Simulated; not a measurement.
**Relaxation: K$_{2}$RuF$_{6}$**

The command:

```bash
dft run input.yaml --threads 2 --pin off --max-ram 2560MiB --backend cpu --events-out ev --progress --plain --runs-dir out
```

input.yaml:

```yaml
crystal:
  lattice:
    - [5.825962, 0.0, 0.0]
    - [-2.912981, 5.045433, 0.0]
    - [0.0, 0.0, 4.680455]
  atoms:
    - { symbol: F, position: [0.1626, 0.8374, 0.226] }
    - { symbol: F, position: [0.1626, 0.3252, 0.226] }
    - { symbol: F, position: [0.6748, 0.8374, 0.226] }
    - { symbol: F, position: [0.8374, 0.1626, 0.774] }
    - { symbol: F, position: [0.3252, 0.1626, 0.774] }
    - { symbol: F, position: [0.8374, 0.6748, 0.774] }
    - { symbol: K, position: [0.3333, 0.6667, 0.7088] }
    - { symbol: K, position: [0.6667, 0.3333, 0.2912] }
    - { symbol: Ru, position: [0.0, 0.0, 0.0] }
  symmetry: { tolerance: 0.0003 }
kpoints:
  mp_grid: { grid: [5, 5, 6], shift: [0, 0, 0] }
magnetization:
  spin_polarized: false
scf:
  occupations: { method: fermi_dirac }
  lower_state_search: "off"
hamiltonian:
  pseudopotentials: { kind: paw }
  xc: r2scan
basis:
  ecutwfc: 500
  fft_grid_basis: typed
relax:
  max_steps: 40
output:
  forces: true
  stress: true
  eigenvalues: true
  bader: true
  populations: true
  elf: true
  write_potential: true
  volumetric_format: npy
  dos:
    e_range: [-12, 8]
    de: 0.05
    projected: { site_lists: { F: [F], K: [K], Ru: [Ru] } }
  write_density: true
checkpoint:
  read: saved_state
```

Origin of the cell: a known structure type with other elements, at an estimated volume, so it need not be a known compound.

The smearing width isn't typed, so it takes its default of 0.1 eV.

The saved state is a converged single point of the same cell.

Steps:

```
step  ΔF (meV/atom)  max force component (eV/Å)  SCF iterations  step was
   1            0.0                       0.445               8  accepted
   2           -3.9                       0.053               8  accepted
   3           -4.0                       0.007               8  accepted
   4           -4.0                       0.007               2  accepted
```

Step 1, with forces in eV/Å:

```xyz
9
Lattice="5.826 0.000 0.000 -2.913 5.045 0.000 0.000 0.000 4.680" Properties=species:S:1:pos:R:3:forces:R:3 pbc="T T T" step=1
F    -1.492    4.225    1.058   -0.385    0.223   -0.217
F     0.000    1.641    1.058    0.000   -0.445   -0.217
F     1.492    4.225    1.058    0.385    0.223   -0.217
F     4.405    0.820    3.623    0.385   -0.223    0.217
F     1.421    0.820    3.623   -0.385   -0.223    0.217
F     2.913    3.405    3.623    0.000    0.445    0.217
K     0.000    3.364    3.318    0.000    0.000    0.014
K     2.913    1.682    1.363    0.000    0.000   -0.014
Ru    0.000    0.000    0.000    0.000    0.000    0.000
```

Step 2, with forces in eV/Å:

```xyz
9
Lattice="5.826 0.000 0.000 -2.913 5.045 0.000 0.000 0.000 4.680" Properties=species:S:1:pos:R:3:forces:R:3 pbc="T T T" step=2
F    -1.515    4.238    1.064   -0.046    0.027   -0.049
F     0.000    1.614    1.064    0.000   -0.053   -0.049
F     1.515    4.238    1.064    0.046    0.027   -0.049
F     4.428    0.807    3.616    0.046   -0.027    0.049
F     1.398    0.807    3.616   -0.046   -0.027    0.049
F     2.913    3.431    3.616    0.000    0.053    0.049
K     0.000    3.364    3.328    0.000    0.000   -0.010
K     2.913    1.682    1.352    0.000    0.000    0.010
Ru    0.000    0.000    0.000    0.000    0.000    0.000
```

Step 4, with forces in eV/Å:

```xyz
9
Lattice="5.826 0.000 0.000 -2.913 5.045 0.000 0.000 0.000 4.680" Properties=species:S:1:pos:R:3:forces:R:3 pbc="T T T" step=4
F    -1.516    4.239    1.060    0.003   -0.002    0.007
F     0.000    1.613    1.060    0.000    0.004    0.007
F     1.516    4.239    1.060   -0.003   -0.002    0.007
F     4.429    0.807    3.621   -0.003    0.002   -0.007
F     1.397    0.807    3.621    0.003    0.002   -0.007
F     2.913    3.432    3.621    0.000   -0.004   -0.007
K     0.000    3.364    3.316    0.000    0.000    0.005
K     2.913    1.682    1.365    0.000    0.000   -0.005
Ru    0.000    0.000    0.000    0.000    0.000    0.000
```

- Free energy lowered by: 4.0 meV/atom
- Final pressure: -1.48 GPa
- Relaxation steps listed: 4
- Gap on the mesh: none (metal)

Caveats: no moments, though an odd count or open d shells may carry them; the SCF threshold is looser than advised for a stress; the relaxation held the start's symmetry, so the end may be a saddle point.

Time: 90 s on 2 threads of Arm Neoverse V1, with other jobs on the host, peak memory 0.88 GiB, from a saved density.
